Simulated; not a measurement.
## BaNa2Te2: from a trial structure to a relaxed crystal

Theory: DFT PBE, scalar-relativistic, plane waves, PAW. Cutoff 420 eV, Γ-centred k mesh, Gaussian smearing, no spin polarisation in the final step.

The start puts BaNa2Te2 on the ThCr2Si2 structure type (I4/mmm, No. 139), with Ba in place of Th, Na in place of Cr, Te in place of Si, at a guessed volume.

```xyz
5
Lattice="-2.3826 2.3826 6.2514 2.3826 -2.3826 6.2514 2.3826 2.3826 -6.2514" Properties=species:S:1:pos:R:3 pbc="T T T"
Na    2.3826    0.0000    3.1257
Na    0.0000    2.3826    3.1257
Ba    0.0000    0.0000    0.0000
Te    0.0000    0.0000    7.8268
Te    0.0000    0.0000    4.6761
```

Cell and atoms relax at zero pressure; the relaxation can't lower the symmetry of the start. After a coarse first stage the cell is made exact in the group found at 0.06 Å.

Energies over the elements count from the elements' standard structures at the same level, with no empirical corrections.

(1) What does it relax into?

(2) What are its volume, energy, density and gap?

Answers

(1) It keeps I4/mmm (No. 139). The result still has the ThCr2Si2 structure. Conventional cell: a = 4.616 Å, c = 15.993 Å. Around Na lie 4 Te at 3.10 Å and 4 Na at 3.26 Å; Ba has 8 Te at 3.79 Å; Te is coordinated by 4 Na at 3.10 Å.

Space group I4/mmm (No. 139). a = 4.616 Å, b = 4.616 Å, c = 15.993 Å, α = 90.00°, β = 90.00°, γ = 90.00°
```json
{"atom": "Na", "site": "4d", "symmetry": "-4m2", "x": "0.5000", "y": "0.0000", "z": "0.2500"}
{"atom": "Ba", "site": "2a", "symmetry": "4/mmm", "x": "0.0000", "y": "0.0000", "z": "0.0000"}
{"atom": "Te", "site": "4e", "symmetry": "4mm", "x": "0.5000", "y": "0.5000", "z": "0.1205"}
```

(2) The volume per atom is 34.08 Å³ and the density is 4.27 g/cm³. The energy over the elements is -1.174 eV/atom and the gap on the 8×8×8 mesh is 1.66 eV.

The final run used a 8×8×8 mesh on its 5-atom cell and 0.02 eV smearing. Spin–orbit coupling is left out. A structure relaxed within its symmetry needn't be a true minimum.

Cost: 3 runs of about 3.1 core-minutes in all, on Arm Neoverse V2 (shared hosts).